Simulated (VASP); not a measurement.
# A VASP 6.6.1 single-point calculation on KH

INCAR

```
NBANDS = 12
ISPIN = 2
ENCUT = 520
LREAL = .FALSE.
LASPH = .TRUE.
LCHARG = .FALSE.
MAGMOM = 1 1
LWAVE = .FALSE.
METAGGA = R2SCAN
NELM = 120
ISIF = 2
ISMEAR = 0
PREC = Accurate
EDIFF = 1E-7
NSW = 0
IBRION = -1
ALGO = Normal
SIGMA = 0.01
```

KPOINTS

```
KPOINTS created by Atomic Simulation Environment
0
Gamma
8 8 8
0 0 0
```

POSCAR

```
K  H
 1.0000000000000000
     0.0000000000000000    2.8291145075731059    2.8291145075731059
     2.8291145075731059   -0.0000000000000000    2.8291145075731059
     2.8291145075731059    2.8291145075731059    0.0000000000000000
 K   H
   1   1
Cartesian
  0.0000000000000000  0.0000000000000000  0.0000000000000000
  2.8291145075731059  2.8291145075731059  2.8291145075731059
```

The recommended PBE PAW datasets give the neutral cell 10 valence electrons.

Command

```
mpirun -np 1 vasp_std
```

OSZICAR

```
N       E                     dE             d eps       ncg     rms          rms(c)
DAV:   1     0.485054292578E+02    0.48505E+02   -0.47402E+03  1392   0.764E+02
DAV:   2    -0.821831670948E+01   -0.56724E+02   -0.55038E+02  1656   0.217E+02
DAV:   3    -0.101492403331E+02   -0.19309E+01   -0.19238E+01  2052   0.293E+01
DAV:   4    -0.102117091466E+02   -0.62469E-01   -0.62407E-01  1836   0.437E+00
DAV:   5    -0.102130572280E+02   -0.13481E-02   -0.13479E-02  2052   0.491E-01    0.683E+00
DAV:   6    -0.999768399181E+01    0.21537E+00   -0.53105E+00  1820   0.113E+01    0.423E+00
DAV:   7    -0.101684923779E+02   -0.17081E+00   -0.41862E-01  1756   0.355E+00    0.275E+00
DAV:   8    -0.100223430476E+02    0.14615E+00   -0.25968E+00  1644   0.569E+00    0.252E+00
DAV:   9    -0.100587551743E+02   -0.36412E-01   -0.18017E-01  1460   0.229E+00    0.100E+00
DAV:  10    -0.100515173041E+02    0.72379E-02   -0.28608E-02  1660   0.786E-01    0.471E-01
DAV:  11    -0.100519229232E+02   -0.40562E-03   -0.89058E-03  1512   0.615E-01    0.862E-02
DAV:  12    -0.100520620967E+02   -0.13917E-03   -0.63594E-04  1752   0.164E-01    0.514E-02
DAV:  13    -0.100520858403E+02   -0.23744E-04   -0.16874E-04  1572   0.814E-02    0.258E-02
DAV:  14    -0.100520892499E+02   -0.34096E-05   -0.43459E-05  1684   0.467E-02    0.780E-03
DAV:  15    -0.100520884243E+02    0.82560E-06   -0.34925E-06  1748   0.130E-02    0.246E-03
DAV:  16    -0.100520885226E+02   -0.98289E-07   -0.83304E-07  1620   0.669E-03
   1 F= -.10052089E+02 E0= -.10052089E+02  d E =-.878817E-12  mag=    -0.0000
```

Standard output (part)

```
POSCAR found type information on POSCAR K H
 POSCAR found :  2 types and       2 ions
 LDA part: xc-table for (None), standard interpolation
 POSCAR, INCAR and KPOINTS ok, starting setup
 WAVECAR not read
 entering main loop
```

It converged. Results: pressure 0.0 GPa; magnetic moment of the cell 0.00 μB.

On sound settings r²SCAN gives a gap of 3.89 eV on its mesh and a pressure of 0.0 GPa for the intended cell.

The run took about 2.3 min on one core of a shared host (Intel Xeon Platinum 8488C) and held 0.2 GiB at most.
